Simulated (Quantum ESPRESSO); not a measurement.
Crystal: NiO.

```
Ni O
1.0
     0.00000    2.06217    2.06217
     2.06217    0.00000    2.06217
     2.06217    2.06217    0.00000
Ni O
1 1
Direct
  0.00000 0.00000 0.00000
  0.75000 0.75000 0.75000
```

The cell was built by a generator and needn't be a form met in nature.

- Program: Quantum ESPRESSO 7.5
- Task: single point
- Functional: PBE
- Potentials or basis: SSSP 1.3 efficiency PBE
- Cutoff: 748 eV
- Density cutoff: 5987 eV
- k mesh: 11 × 11 × 11
- Occupations: fermi-dirac, width 0.05 eV
- Spin: collinear spin, ferromagnetic start
- Starting moments: [1.0, 0.0] μB

On this cell: pressure 60.8 GPa; largest force zero by symmetry; net moment 1.15 μB per cell; site moments Ni +0.87; O +0.21 μB; band gap on the k mesh none (metal or under the smearing width).

The same run follows on a disturbed copy (atoms moved at random, drawn with an rms of 0.05 Å):

```
Ni O
1.0
     0.00000    2.06217    2.06217
     2.06217    0.00000    2.06217
     2.06217    2.06217    0.00000
Ni O
1 1
Cartesian
  -0.0286 -0.0386 0.0156
  3.1043 3.0431 3.1145
```

**Question.** What changes?

**Answer.** The energy (extrapolated to zero smearing) moves by +7.1 meV/atom; pressure 61.1 GPa; largest force 0.687 eV/Å; net moment 1.13 μB per cell; site moments Ni +0.85; O +0.20 μB; band gap on the k mesh none (metal or under the smearing width).

Forces in eV/Å, atoms in the order of the input:
```
Ni   0.663 -0.173  0.052
O   -0.663  0.173 -0.052
```

Stress tensor (GPa, compression positive):
```
60.84  0.82 -2.11
 0.82 61.15  7.58
-2.11  7.58 61.17
```

Caveats: a cell with one magnetic atom can't hold antiferromagnetic order, which such compounds often take; semilocal functionals often make such compounds metallic where correlation or magnetic order opens a gap, which also shifts bond lengths; the pressure on the cell as given is tens of GPa (some runs); the cell as given lies far from equilibrium (some runs).

Run times: of two timed runs behind this (PBE single point; inputs of 2 atoms), the shorter took 37 s of wall time and the longer 6.4 min, on one thread of Arm Neoverse V2. Launch command of the longer: `OMP_NUM_THREADS=1 pw.x -in pw.in > pw.out`. The hosts were shared with other jobs.
